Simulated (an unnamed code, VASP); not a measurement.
Tl in VASP and in the unnamed code

```
CELL_PARAMETERS angstrom
2.15891 -2.26673 0.00000
2.15891 2.26673 0.00000
0.00000 0.00000 2.81036
ATOMIC_POSITIONS crystal
Tl 0.50000 0.50000 0.00000
```

Alike in both runs: task relaxation of cell and atoms; functional PBE; k mesh 6 × 6 × 6; occupations gaussian, width 0.1 eV; no spin polarisation.

|  | VASP | unnamed code |
| --- | --- | --- |
| version | VASP 6.6.1 | unnamed code |
| potentials or method | VASP PAW PBE potentials, release 64 (Tl_d) | scalar-relativistic, plane waves, PAW |
| plane-wave cutoff (eV) | 600 | 420 |
| valence electrons in the cell | 13 | 13 |

VASP gave:

```
gap on the k mesh at the Fermi level, each at its own relaxed structure (eV) : none
relaxed volume (Å³/atom)                                                     : 33.52
relaxed cell length with the largest relative difference (Å)                 : 3.462
energy change over the relaxation (meV/atom)                                 : -239
```

Estimate the unnamed code's values.

gap on the k mesh at the Fermi level, each at its own relaxed structure (eV): none; relaxed volume (Å³/atom): 33.94; relaxed cell length with the largest relative difference (Å): 3.580; energy change over the relaxation (meV/atom): -244.

A gap of «none» marks a metal or a gap that the smearing closes.

Caveats: the k mesh is coarse (spacing up to 0.37 Å⁻¹), so the values aren't converged; the volume moved by over 15 % (VASP). The runs have no spin-orbit coupling, so splittings on Tl are missing.

Cost of the runs:

- unnamed code: 17 s of wall time on 1 thread of an Arm Neoverse V2, started by `dft run input.yaml --threads 1 --pin off --max-ram 2560MiB --backend cpu --events-out ev --progress --plain --runs-dir out`.

Each time is that of a single run on a shared host, so it is rough. The unnamed code's time covers its whole relaxation, of 16 steps. The unnamed code was a development build. These times show the scale of the cost.
